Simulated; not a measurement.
## Structure search for ReP4Au3

Computed with DFT PBE, scalar-relativistic, plane waves, PAW. All cells share a 420 eV cutoff and Γ-centred k meshes spaced at most about 0.3 Å⁻¹ (about 0.25 or finer for metals, 2π included). No spin polarisation.

Formation energies are uncorrected and refer to the elements' standard structures at the same level. The references include black phosphorus.

Temperature and zero-point effects are left out. Only the structures computed here compete, so a lower one can exist. For metals, differences of a few meV/atom aren't resolved. Spin–orbit coupling, which can matter for Au and Re, is left out. The reference form of P is held partly by dispersion forces, which this level lacks.

Invented guesses were relaxed alike, and ends that match in structure were merged. ΔE counts from the first row. Coordination counts P atoms around Au and Re (those within 1.25 times the shortest such distance or 1.15 times the sum of covalent radii, 1.27 where that leaves under three; a plus sign parts nearer from farther groups; a slash parts the counts of unlike sites). The ends were matched against large subsets of the Crystallography Open Database and the Materials Project, so a missing match doesn't prove that a structure is unreported.

```json
{"#": "1", "reached from": "Li3SbS4 type (P-43m)", "type and space group": "P-43m (No. 215)", "atoms": "8", "Å³/atom": "24.3", "coordination": "Re 4, Au 4", "ΔE (meV/atom)": "0", "gap on mesh (eV)": "0.00", "in databases": "no match"}
{"#": "2", "reached from": "MgMn3Te4 type (P-4m2)", "type and space group": "P-4m2 (No. 115)", "atoms": "8", "Å³/atom": "20.9", "coordination": "Re 4, Au 4", "ΔE (meV/atom)": "117", "gap on mesh (eV)": "0.00", "in databases": "no match"}
{"#": "3", "reached from": "Mn4Sb3As type (P-6m2)", "type and space group": "P-6m2 (No. 187)", "atoms": "8", "Å³/atom": "16.9", "coordination": "Re 6, Au 3+3/6", "ΔE (meV/atom)": "118", "gap on mesh (eV)": "0.00", "in databases": "no match"}
```

The lowest: Space group P-43m (No. 215), cubic, a = 5.796 Å. Re has 4 P at 2.34 Å and 6 Au at 2.90 Å; P is surrounded by 1 Re at 2.34 Å and 3 Au at 2.46 Å; around Au lie 4 P at 2.46 Å and 2 Re at 2.90 Å. Its energy over the elements is +0.06 eV/atom. A positive value: parting into the elements would lower its energy. An observed structure of this formula, if there is one, may be missing.

```cif
data_structure
_symmetry_space_group_name_H-M 'P-43m'
_symmetry_Int_Tables_number 215
_cell_length_a 5.7959
_cell_length_b 5.7959
_cell_length_c 5.7959
_cell_angle_alpha 90.000
_cell_angle_beta 90.000
_cell_angle_gamma 90.000
_cell_volume 194.70
loop_
_atom_site_label
_atom_site_type_symbol
_atom_site_symmetry_multiplicity
_atom_site_Wyckoff_symbol
_atom_site_fract_x
_atom_site_fract_y
_atom_site_fract_z
_atom_site_occupancy
Re1 Re 1 a 0.00000 0.00000 0.00000 1
P1 P 4 e 0.23325 0.23325 0.23325 1
Au1 Au 3 d 0.00000 0.00000 0.50000 1
```

The second: Space group P-4m2 (No. 115), tetragonal, a = 3.794 Å, c = 11.631 Å. Re is surrounded by 4 P at 2.28 Å; P on its first site is surrounded by 4 Au at 2.41–2.42 Å; around P on its second site lie 2 Re at 2.28 Å and 2 Au at 2.47 Å; Au on a site of symmetry 2mm has 4 P at 2.41–2.47 Å; 1 more site not described. Counting P atoms around Au and Re, the first and the second both have Re 4, Au 4. Cells relaxed within their symmetry can be saddle points. Some candidate types were left out of the draw beforehand, so a known form may be missing.
